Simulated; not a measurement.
P started on an Al site in zincblende AlP, 64 atoms, charge +2

All numbers come from an electronic-structure code (PAW, plane waves, no spin–orbit coupling) at the single k point (¼, ¼, ¼) without its symmetry partners. The atoms were relaxed with PBEsol in a fixed cell; other functionals are single points on those atoms unless said otherwise. The valence top and gap of the host come from its small cell on a dense mesh, with the band extrema sought between the mesh points, lined up by the mean potential, PBEsol gap 1.45 eV, HSE06 gap 2.28 eV. The charge correction uses an assumed dielectric constant of 9.8.

Cell: a = 10.940 Å, b = 10.940 Å, c = 10.940 Å, α = 90.00°, β = 90.00°, γ = 90.00°.

Nearest atoms after relaxation, from the placed atom (for vacancies from the middle of the vacant sites): P at 2.25 Å, P at 2.25 Å, P at 2.25 Å, P at 2.25 Å.

Chemical potentials μ are those of reference phases of the elements at zero temperature by the same functional (the usual solids, diamond for C, grey Sn, and the molecules H2, N2, O2, F2, Cl2, Br2 and S8).

| functional | E(defect) − E(host) − Σ nμ + q·E_VBM (eV) | monopole (eV) | alignment (eV) | formation energy at E_F = VBM (eV) | moment (μB) | wall time, shared host |
| --- | --- | --- | --- | --- | --- | --- |
| PBEsol | 0.37 | 0.76 | -0.01 | 1.12 | 0 (no spin) | 31 s on 7 threads of Neoverse-V2 (relaxation) |

Task: Estimate the formation energy and moment that HSE06 gives on these atoms.

Result: 0.59 eV at E_F = VBM (-0.18 eV before the monopole term 0.76 eV and the alignment 0.01 eV), moment 0 (no spin).

Task: How does the monopole term follow by hand for this cubic cell?

Result: q²·α·e²/(4πε₀)/(2εL) with the Madelung constant α = 2.837 and e²/4πε₀ = 14.40 eV·Å: 4 × 2.837 × 14.40 / (2 × 9.8 × 10.940) = 0.76 eV.

HSE06 one-electron levels near the gap (the ten most localised at most), from the host's valence top, not corrected for the charge's images:

| level (eV) | spin | filling | atoms sharing it | element of the atom with most weight |
| --- | --- | --- | --- | --- |
| -0.16 | both | 2.00 | 48.1 | spread |
| -0.16 | both | 2.00 | 48.1 | spread |
| 2.12 | both | 0.00 | 14.9 | P |

All elements are taken at their own reference at once; growth conditions shift these energies, within the limits that competing phases set.

One k point and a cell of this size can leave errors of several tenths of an eV in such numbers.
